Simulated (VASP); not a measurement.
# CsI: excited state by fixed occupations

CsI, molecule in box, 2 atoms in the cell. R2SCAN, excited states by fixed occupations; PAW potentials I, Cs_sv (PBE set).

Electron moved: highest filled to lowest empty level; Vacuum (Å): 12.

## Input

INCAR.step1:
```
  PREC = Accurate
  ENCUT = 650
  EDIFF = 1E-6
  NELM = 200
  ALGO = Normal
  ISMEAR = 0
  SIGMA = 0.01
  LREAL = F
  LASPH = T
  LMAXMIX = 4
  LORBIT = 11
  LWAVE = T
  LCHARG = F
  METAGGA = R2SCAN
  LMIXTAU = T
  ISYM = 0
  ISPIN = 2
  MAGMOM = 2*0
  NBANDS = 16
  NUPDOWN = 0
```

INCAR.step2, as INCAR.step1 but for:
```
- NELM = 200
- ALGO = Normal
- ISMEAR = 0
- LWAVE = T
- NUPDOWN = 0
+ NELM = 300
+ ALGO = Damped
+ ISMEAR = -2
+ LWAVE = F
+ ISTART = 1
+ TIME = 0.4
+ LDIAG = F
+ FERWE = 8*1 8*0
+ FERDO = 7*1 1*0 1*1 7*0
```

INCAR.step3, as INCAR.step2 but for:
```
- FERWE = 8*1 8*0
- FERDO = 7*1 1*0 1*1 7*0
+ FERWE = 9*1 7*0
+ FERDO = 7*1 9*0
```

KPOINTS:
```
k-points
0
Gamma
  1 1 1
```

POSCAR:
```
CsI
1.0
   12.0000000000      0.0000000000      0.0000000000
    0.0000000000     12.3000000000      0.0000000000
    0.0000000000      0.0000000000     15.9150000000
I Cs
1 1
Direct
    0.5000000000      0.5000000000      0.3958481900
    0.5000000000      0.5000000000      0.6041518100
```

Commands (each step's output is kept before the next begins):
```
cat potpaw_PBE.64/I/POTCAR potpaw_PBE.64/Cs_sv/POTCAR > POTCAR
cp INCAR.step1 INCAR
mpirun -np 4 vasp_gam > vasp.out
cp WAVECAR WAVECAR.0
cp INCAR.step2 INCAR
mpirun -np 4 vasp_gam > vasp.out
cp WAVECAR.0 WAVECAR
cp INCAR.step3 INCAR
mpirun -np 4 vasp_gam > vasp.out
```

## Result

- Vertical excitation (eV): 4.06
- Triplet (eV): 4.05
- Singlet after spin purification (eV): 4.06

Limits: The excited determinant mixes singlet and triplet.

VASP 6.6.1 took 867 s on 4 cores (Intel Xeon 6975P-C (Granite Rapids)), a shared host.
